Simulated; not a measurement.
KCl (zincblende), relaxed with r2SCAN in a plane-wave code. It is cubic, F-43m (No. 216); a = 7.015 Å in the conventional setting, 43.14 Å³ an atom. K has 4 Cl at 3.04 Å; Cl has 4 K at 3.04 Å.

The axes x, y and z are those of this cell:
```
CELL_PARAMETERS angstrom
0.00000 3.50728 3.50728
3.50728 0.00000 3.50728
3.50728 3.50728 0.00000
ATOMIC_POSITIONS crystal
K 0.00000 0.00000 0.00000
Cl 0.25000 0.25000 0.25000
```

Unstrained: r2SCAN gives an indirect gap of 5.351 eV, from X to Γ; the least direct gap is 5.390 eV at Γ. The HSE06 gap is indirect, 6.022 eV (U to Γ), below the direct gap of 6.059 eV at Γ. Meshes: r2SCAN 6×6×6, HSE06 4×4×4. Strains are changes of length per length. After each strain the atoms were relaxed again with r2SCAN within the symmetry that the strain leaves, so tilts or polar shifts that break it weren't tested; points keep the names that they have in the unstrained zone. Under uniaxial strain the other axes carry as much stress as the strained one: the cell is very soft in shear and may be mechanically unstable. All values are calculated for a non-magnetic cell, which may be hypothetical.

**Question.** For epitaxial -3.24 % in the plane normal to [111], how far does the free direction move, and what happens to the gap?

**Answer.** The normal strain at zero normal stress is +3.91 %, 1.21 of the in-plane strain with the sign turned. r2SCAN: the gap goes from 5.351 to 5.338 eV (-0.013 eV); the edges move from X → Γ to L → Γ. HSE06: the gap goes from 6.022 to 6.016 eV (-0.006 eV); the edges move from U → Γ to L → Γ.

**Question.** Estimate what uniaxial -0.47 % along z, other directions held does to the gap.

**Answer.** r2SCAN: the gap goes from 5.351 to 5.357 eV (+0.006 eV). HSE06: the gap goes from 6.022 to 6.031 eV (+0.009 eV); the edges move from U → Γ to X → Γ. The r2SCAN energy rises by 0.0 meV an atom.

**Question.** One strain changed the r2SCAN stress by xx -0.44, yy -0.44, zz -0.44, xy -0.10, xz -0.10, yz -0.10 GPa (compression positive) and the gap by -0.089 eV (r2SCAN), -0.110 eV (HSE06). Which kind of strain was it, and roughly how large?

**Answer.** Uniaxial +3.9 % along [111], other directions held. The pattern of the stress gives the kind; the size needs the stiffness, so it is an estimate.

The meshes of the hybrids are coarse, so their gaps aren't converged to the digits shown.

Cost: 12 timed runs behind this (inputs of 2 atoms) took 3.1 to 40 s of wall time each (median 7.4 s), on 2 to 4 threads of Arm Neoverse V1 (where recorded). Of these: r2SCAN single point (4 runs), 3.1 to 5.1 s each on 2 to 4 threads; r2SCAN relaxation, 14 s on 2 threads; HSE06 single point (4 runs), 17 to 40 s each on 2 to 4 threads. Launch command of the longest: `dft run input.yaml --threads 2 --pin off --max-ram 2211MiB --backend cpu --events-out ev --progress --plain --runs-dir out`. This isn't a like-for-like benchmark. Some hosts were shared, and the program was a development build.
